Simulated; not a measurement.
Cu started on an In site and Cu started on an In site, 8.80 Å apart on the ideal sites in bixbyite In2O3, 80 atoms, charge 0 (first site at 0.534, 0.500, 0.250 in fractions of the cell)

All numbers come from an electronic-structure code (PAW, plane waves, no spin–orbit coupling) at the single k point (¼, ¼, ¼) without its symmetry partners. The atoms were relaxed with PBEsol in a fixed cell; other functionals are single points on those atoms unless said otherwise. The valence top and gap of the host come from its small cell on a dense mesh, with the band extrema sought between the mesh points, lined up by the mean potential, PBEsol gap 1.04 eV, r²SCAN gap 1.65 eV.

Cell: a = 10.161 Å, b = 10.161 Å, c = 10.161 Å, α = 90.00°, β = 90.00°, γ = 90.00°.

Nearest atoms after relaxation, from the placed atom (for vacancies from the middle of the vacant sites): O at 2.04 Å, O at 2.04 Å, O at 2.09 Å, O at 2.09 Å, O at 2.12 Å, O at 2.12 Å, In at 3.32 Å, In at 3.32 Å.

Chemical potentials μ are those of reference phases of the elements at zero temperature by the same functional (the usual solids, diamond for C, grey Sn, and the molecules H2, N2, O2, F2, Cl2, Br2 and S8).

| functional | E(defect) − E(host) − Σ nμ + q·E_VBM (eV) | monopole (eV) | alignment (eV) | formation energy at E_F = VBM (eV) | moment (μB) | wall time, shared host |
| --- | --- | --- | --- | --- | --- | --- |
| PBEsol | 8.03 | 0.00 | 0.00 | 8.03 | 4.0 | 5.3 s on NVIDIA GB200 (relaxation) |
| r²SCAN | 8.14 | 0.00 | 0.00 | 8.14 | 4.0 | 6.3 s on NVIDIA GB200 |

r²SCAN one-electron levels near the gap (the ten most localised at most), from the host's valence top:

```csv
level (eV),spin,filling,atoms sharing it,element of the atom with most weight
-0.25,up,1.00,33.5,spread
-0.17,up,1.00,27.5,spread
-0.13,down,1.00,30.4,spread
-0.11,down,1.00,30.5,spread
0.01,up,1.00,17.2,Cu
0.05,up,1.00,19.8,Cu
1.14,down,0.00,6.8,Cu
1.14,down,0.00,6.9,Cu
1.50,down,0.00,7.4,Cu
1.50,down,0.00,7.5,Cu
```

PBEsol tends to spread a hole over several anions where a hybrid would trap it on one, and single points on PBEsol atoms lack that distortion.

All elements are taken at their own reference at once; growth conditions shift these energies, within the limits that competing phases set.

One k point and a cell of this size can leave errors of several tenths of an eV in such numbers.

The neutral pair is costly to form from the elements, at 8.03 eV in PBEsol and 8.14 eV in r²SCAN. This probably reflects the loss of strongly electropositive In from an oxide lattice in favour of Cu, which binds oxygen less strongly and is seldom trivalent.

Replacing In³⁺ without adding charge leaves each Cu formally d⁸. The moment of 4.0 μB and the four empty spin-down levels of mainly Cu weight suggest two parallel triplet centres, each with two holes in σ-antibonding, eg-like orbitals. Their spread over several atoms points to strong Cu–O mixing, so the trivalent label is a formal count, and part of the hole density probably sits on oxygen.

The empty pair at 1.14 eV lies high in the r²SCAN gap and could take up electrons, which fits the acceptor behaviour expected of Cu on In and suggests a tendency towards Cu²⁺ in n-type material. Without an antiparallel solution, the parallel alignment says nothing about the sign of the magnetic coupling between the two centres.
